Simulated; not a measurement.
## Si2Sb2Se: competing structures

All numbers below come from DFT PBE, scalar-relativistic, plane waves, PAW. Settings: cutoff 420 eV, Γ-centred meshes spaced at most about 0.3 Å⁻¹, and about 0.25 Å⁻¹ or finer for metals (2π included), Gaussian smearing. No spin polarisation.

The zero of energy is the elements' standard structures at the same level; no fitted shifts are applied.

Temperature and zero-point effects are left out. Larger cells and other orderings weren't all tried, so the list isn't exhaustive. The k mesh leaves some 4 meV/atom of noise in the energy of each metallic cell. Spin–orbit coupling, which can matter for Sb, is left out. The zero gap of I4/mmm at 22.1 Å³/atom, P6/mmm at 29.0 Å³/atom, P4/mmm may come from the functional, which often closes small gaps. The reference form of Se is held partly by dispersion forces, which this level lacks.

Invented guesses were relaxed alike, and ends that match in structure were merged. ΔE counts from the first row. Coordination counts Sb or Si atoms around Se (for each partner element, those within 1.25 times its shortest distance or 1.15 times the sum of covalent radii, where it is the nearest in units of that sum or under 1.3; the shortest distance is added where it exceeds 1.18 times the sum of covalent radii). The ends were matched against large subsets of the Crystallography Open Database and the Materials Project, so a missing match doesn't prove that a structure is unreported.

| # | reached from | type and space group | atoms | Å³/atom | coordination | ΔE (meV/atom) | gap on mesh (eV) | in databases |
| --- | --- | --- | --- | --- | --- | --- | --- | --- |
| 1 | EuMg2Bi2 type (P-3m1) | P-3m1 (No. 164) | 5 | 22.7 | Se 6 | 0 | 0.00 | no match |
| 2 | TmSi2Ni2 type (I4/mmm) | I4/mmm (No. 139) | 5 | 22.6 | Se 8 from 3.4 Å | 42 | 0.00 | no match |
| 3 | DyFe2Ge2 type (I4/mmm) | I4/mmm (No. 139) | 5 | 22.1 | Se 8 from 3.1 Å | 69 | 0.00 | no match |
| 4 | random cell | P6/mmm (No. 191) | 5 | 24.1 | Se 6 from 2.9 Å | 109 | 0.00 | no match |
| 5 | random cell | P6/mmm (No. 191) | 5 | 29.0 | Se 2 | 255 | 0.00 | no match |
| 6 | random cell | P4/mmm (No. 123) | 5 | 29.2 | Se 2 | 345 | 0.00 | no match |
| 7 | random cell | P6/mmm (No. 191) | 5 | 25.6 | Se 6 | 345 | 0.00 | no match |

The lowest: Space group P-3m1 (No. 164), trigonal, a = 3.769 Å, c = 9.234 Å. Si has 3 Si at 2.49 Å, 3 Sb at 2.94 Å and 1 Sb at 3.19 Å; around Sb lie 3 Si at 2.94 Å, 3 Se at 2.98 Å, 1 Si at 3.19 Å and 6 Sb at 3.77 Å; Se is surrounded by 6 Sb at 2.98 Å. Its energy over the elements is +0.22 eV/atom. A positive value: parting into the elements would lower its energy. An observed structure of this formula, if there is one, may be missing.

```
CELL_PARAMETERS angstrom
3.76926 0.00000 0.00000
-1.88463 3.26427 0.00000
0.00000 0.00000 9.23447
ATOMIC_POSITIONS crystal
Si 0.66667 0.33333 0.56559
Si 0.33333 0.66667 0.43441
Sb 0.66667 0.33333 0.22023
Sb 0.33333 0.66667 0.77977
Se 0.00000 0.00000 0.00000
```

The second: Space group I4/mmm (No. 139), tetragonal, a = 5.042 Å, c = 8.900 Å. Si is surrounded by 1 Si at 2.36 Å, 4 Sb at 2.73 Å, 1 Se at 3.27 Å and 4 Se at 3.76 Å; Sb is surrounded by 4 Si at 2.73 Å and 4 Se at 3.36 Å; Se is surrounded by 2 Si at 3.27 Å, 8 Sb at 3.36 Å and 8 Si at 3.76 Å. The shortest distance is 2.49 Å (Si–Si) in the first and 2.36 Å (Si–Si) in the second. The first holds Si–Si nets (shortest 2.49 Å); the second holds Si–Si pairs (shortest 2.36 Å). Cells relaxed within their symmetry can be saddle points. Some types were kept out of the candidates beforehand, so the set may lack a known form.
